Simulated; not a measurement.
**Two states of RuN**

```
Ru N
1.0
     4.32857    2.16428    2.16428
     2.16428    4.32857    2.16428
     2.16428    2.16428    4.32857
Ru N
2 2
Direct
  0.00000 0.00000 0.00000
  0.50000 0.50000 0.50000
  0.25000 0.25000 0.25000
  0.75000 0.75000 0.75000
```

Level: PBE, with U_eff = 2.82 eV on Ru d (all-electron-ortho-atomic projectors); 420 eV; 7×7×7 Γ-centred mesh; fermi-dirac occupations (width 0.1 eV); the program, fixed geometry.

State A: Ru1 up, Ru2 up (collinear spin). State B: Ru1 up, Ru2 down (collinear spin).

Problem. Compare the two self-consistent states.

Solution. State A is lower by 23.6 meV an atom at zero smearing; in free energy at this smearing B lies +22.5 meV an atom from A.

```json
{"state": "A", "free energy (meV/atom)": "0.0", "largest moment in a small sphere (μB)": "0.85", "net moment (μB/cell)": "2.35", "gap on mesh (eV)": "metal", "pressure (GPa)": "0.1", "largest force (eV/Å)": "0.07"}
{"state": "B", "free energy (meV/atom)": "22.5", "largest moment in a small sphere (μB)": "0.71", "net moment (μB/cell)": "0.00", "gap on mesh (eV)": "metal", "pressure (GPa)": "4.0", "largest force (eV/Å)": "0.00"}
```

Origin: a known structure type with other elements, at an estimated volume, so it need not be a known compound. Caveats: the state breaks the symmetry of the cell; the k mesh is coarse if the cell is a metal.

Time and hardware: of two timed runs behind this (inputs of 4 atoms), the shorter took 26 s of wall time and the longer 60 s, on one thread (processor not recorded). The program was a development build.
